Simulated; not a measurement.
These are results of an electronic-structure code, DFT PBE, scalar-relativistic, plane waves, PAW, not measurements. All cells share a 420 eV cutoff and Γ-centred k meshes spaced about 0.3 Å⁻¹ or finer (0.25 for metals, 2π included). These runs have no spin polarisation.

These are static total energies at zero pressure.

Compare these two cells of KCu4I, each relaxed at this level.

A.

Space group P4/mmm (No. 123). a = 4.799 Å, b = 4.799 Å, c = 6.061 Å, α = 90.00°, β = 90.00°, γ = 90.00°
| atom | site | symmetry | x | y | z |
| --- | --- | --- | --- | --- | --- |
| K | 1c | 4/mmm | 0.5000 | 0.5000 | 0.0000 |
| Cu | 4k | m.2m | 0.7494 | 0.7494 | 0.5000 |
| I | 1a | 4/mmm | 0.0000 | 0.0000 | 0.0000 |

B.

Space group Cmmm (No. 65). a = 4.928 Å, b = 12.927 Å, c = 4.304 Å, α = 90.00°, β = 90.00°, γ = 90.00°
```json
{"atom": "K", "site": "2a", "symmetry": "mmm", "x": "0.0000", "y": "0.0000", "z": "0.0000"}
{"atom": "Cu", "site": "4i", "symmetry": "m2m", "x": "0.5000", "y": "0.2351", "z": "0.0000"}
{"atom": "Cu", "site": "4f", "symmetry": "..2/m", "x": "0.7500", "y": "0.2500", "z": "0.5000"}
{"atom": "I", "site": "2c", "symmetry": "mmm", "x": "0.5000", "y": "0.0000", "z": "0.5000"}
```

**Question.** Which is lower in energy, and by how much?

**Answer.** B is lower, by 185 meV/atom. A has space group P4/mmm (No. 123), 23.3 Å³/atom and no gap on its mesh; B has space group Cmmm (No. 65), 22.9 Å³/atom and no gap. In A, K has 4 I at 3.39 Å and 8 Cu at 3.47 Å; Cu is surrounded by 4 Cu at 2.39–2.41 Å, 4 Cu at 3.38–3.40 Å, 2 K at 3.47 Å and 2 I at 3.48 Å; I has 4 K at 3.39 Å and 8 Cu at 3.48 Å. In B, K is surrounded by 4 I at 3.27 Å, 2 Cu at 3.42 Å, 12 Cu at 3.91–4.07 Å and 2 K at 4.30 Å; around Cu on a site of symmetry m2m lie 6 Cu at 2.49 Å, 1 K at 3.42 Å and 2 I at 3.72 Å; around I lie 4 K at 3.27 Å, 4 Cu at 3.46 Å and 4 Cu at 3.72 Å; 1 more site not described. Both come from trial cells of a structure search, whose lowest cell (Imm2, 25.1 Å³/atom) lies 40 meV/atom below the lower of the two.

These runs have no spin–orbit coupling, which can matter for I. No Hubbard U is applied to the 3d shell of Cu. Trial moments fell under 0.15 μB along the way in P4/mmm and Cmmm; another start might hold them. With atoms moved at random, B (by 40 meV/atom) fell into a lower structure. A had no clear such test and can be a saddle point. Some structure types and database cells were kept out of the candidates from the start, so a known form may be missing.

Wall times, where recorded: PBE cell relaxation (5 runs, 6 atoms), 2 to 6.3 min each on 1 to 4 threads; PBE phonon run, 18 min on 3 threads. They ran on Arm Neoverse V1. Launch command of the longest: `dft run input.yaml --threads 3 --pin off --max-ram 7680MiB --backend cpu --events-out ev --progress --plain --runs-dir out`. This isn't a like-for-like benchmark. The hosts were shared, so the times are rough. The program was a development build.
